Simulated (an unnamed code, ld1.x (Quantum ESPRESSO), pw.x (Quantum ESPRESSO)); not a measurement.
Equation-of-state test of one TM potential (molybdenum (Mo))

```json
{
  "Element": "molybdenum",
  "Generator": "ld1.x (Quantum ESPRESSO) 7.5",
  "Type": "norm-conserving Troullier–Martins (Kleinman–Bylander form)",
  "Functional": "PBEsol",
  "Relativity": "scalar-relativistic",
  "Frozen core": "[Kr]",
  "Valence charge": "6",
  "Reference configuration": "4d5 5s0 5p0 (charge +1)",
  "Partial waves": "5p (bound, empty): rc 3.65 bohr; 4d (bound): rc 2.15 bohr; 5s (bound, empty): rc 2.40 bohr",
  "Local potential": "the s channel",
  "Core correction": "none"
}
```

Atomic tests: cutoffs needed: 35 Ry and 40 Ry (the cutoffs (Ry, on a coarse ladder) from which the occupation-weighted sum of valence levels, in a spherical-Bessel basis at the reference potential, stays within 10 and 1 mRy of its value at 400 Ry); ghost test: no extra level below or beside the all-electron valence levels (p, d, s, f tested) (spherical-Bessel basis up to 400 Ry, 20 bohr box); largest excitation error: -700 meV (all-electron minus pseudo) for 4d2 5s0 5p0, out of 7 test configurations.

Crystal test: sc Mo in pw.x 7.5, no spin, 13³ k-points, Fermi–Dirac smearing 0.01 Ry, cutoffs 50/200 Ry. The reference is all-electron LAPW (unnamed code) with the same functional, mesh and smearing; V0 and B0 come from Birch–Murnaghan fits to the pressures at five volumes. Errors are pseudo minus all-electron; Δ is the rms difference of the E(V) curves that follow from these fits, minima aligned, over ±6 % about the mean V0. Mesh and smearing are coarse, so the numbers serve the comparison and aren't converged zero-temperature values; the lattice is a test structure that the element need not adopt.

| V (Å³/atom) | P all-electron (GPa) | P pseudo (GPa) |
| --- | --- | --- |
| 16.318 | 9.41 | 18.86 |
| 16.748 | 3.29 | 11.94 |
| 17.177 | -2.07 | 5.87 |
| 17.606 | -6.76 | 0.52 |
| 18.036 | -10.86 | -4.18 |

All-electron: a0 = 2.571 Å (V0 = 17.00 Å³/atom), B0 = 209.2 GPa.

Pseudopotential: mean pressure error (GPa): +8.00; a0 (Å): 2.604; a0 error (%): +1.25; B0 error (%): -2.9; Δ (meV/atom): 29.2. The largest radius (3.65 bohr) exceeds half the bond length (2.44 bohr), so the spheres overlap, which is one possible source of error among others. This is a poor potential for the solid.

Question: At the middle volume, how do free energy and pressure move when the wave cutoff is lowered (ecutrho kept at four times it)?

Answer:

```json
{"cutoff (Ry)": "22", "shift of F (meV/atom)": "+3455.8", "shift of P (GPa)": "-108.98"}
{"cutoff (Ry)": "30", "shift of F (meV/atom)": "+410.5", "shift of P (GPa)": "-22.93"}
{"cutoff (Ry)": "40", "shift of F (meV/atom)": "+8.4", "shift of P (GPa)": "-1.08"}
```

The run at the middle volume (84 k-points, 8 iterations) took about 4.6 s on one core of a shared host (Neoverse-V2, 96 threads, 742 GiB, load 47).
